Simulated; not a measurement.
The guess for SiGe7 was proposed by analogy with related compounds (R-3m, No. 166). Its size is a guess.

```
Si Ge
1.0
     3.98000    2.29785    6.50000
    -3.98000    2.29785    6.50000
     0.00000   -4.59571    6.50000
Si Ge
2 14
Direct
  0.93750 0.93750 0.93750
  0.06250 0.06250 0.06250
  0.93750 0.43750 0.43750
  0.06250 0.06250 0.56250
  0.56250 0.56250 0.56250
  0.43750 0.93750 0.43750
  0.43750 0.43750 0.93750
  0.56250 0.06250 0.06250
  0.06250 0.56250 0.06250
  0.06250 0.56250 0.56250
  0.93750 0.43750 0.93750
  0.43750 0.43750 0.43750
  0.56250 0.56250 0.06250
  0.93750 0.93750 0.43750
  0.56250 0.06250 0.56250
  0.43750 0.93750 0.93750
```

Computed with DFT PBE, scalar-relativistic, plane waves, PAW. Cutoff 420 eV, Gaussian smearing, Γ-centred meshes. Cell and atoms relax first on a coarse mesh, the cell is then made exact in the group found at 0.06 to 0.08 Å, and last on a converged mesh; the steps can't lower the symmetry of their start. No spin polarisation.

A guess keeps its type if space group and coordination stay and the shape of the cell changes little (axis ratios within about 15 %, angles within 6°); the volume may change.

Question: Will the relaxed cell still be of the starting type?

Answer: It keeps its type. The symmetry stays R-3m (No. 166). The volume per atom grows by 4.9 %, from 22.3 to 23.4 Å³. The shortest distance goes from 2.44 Å (Si–Ge, Ge–Ge and Si–Si) to 2.41 Å (Si–Si). The ratio c/a of the conventional cell changes by a factor of 1.00. Counting neighbours within 15 % of an atom's shortest distance, the start has Ge 4, Si 4 and the end Ge 4, Si 4.

The last run used a 6×6×6 mesh for its 16-atom cell and Gaussian smearing of 0.10 eV. A structure relaxed within its symmetry needn't be a true minimum.

Time and hardware: of two of the runs behind this (PBE cell relaxation; inputs of 16 atoms), the shorter took 75 s of wall time and the longer 5.9 min, on one thread of Intel Xeon Platinum 8259CL (Skylake/Cascade Lake). Launch command: `dft run input.yaml --threads 1 --pin off --max-ram 2560MiB --backend cpu --events-out ev --progress --plain --runs-dir out`. The hosts were shared, so the times are rough. The program was a development build.
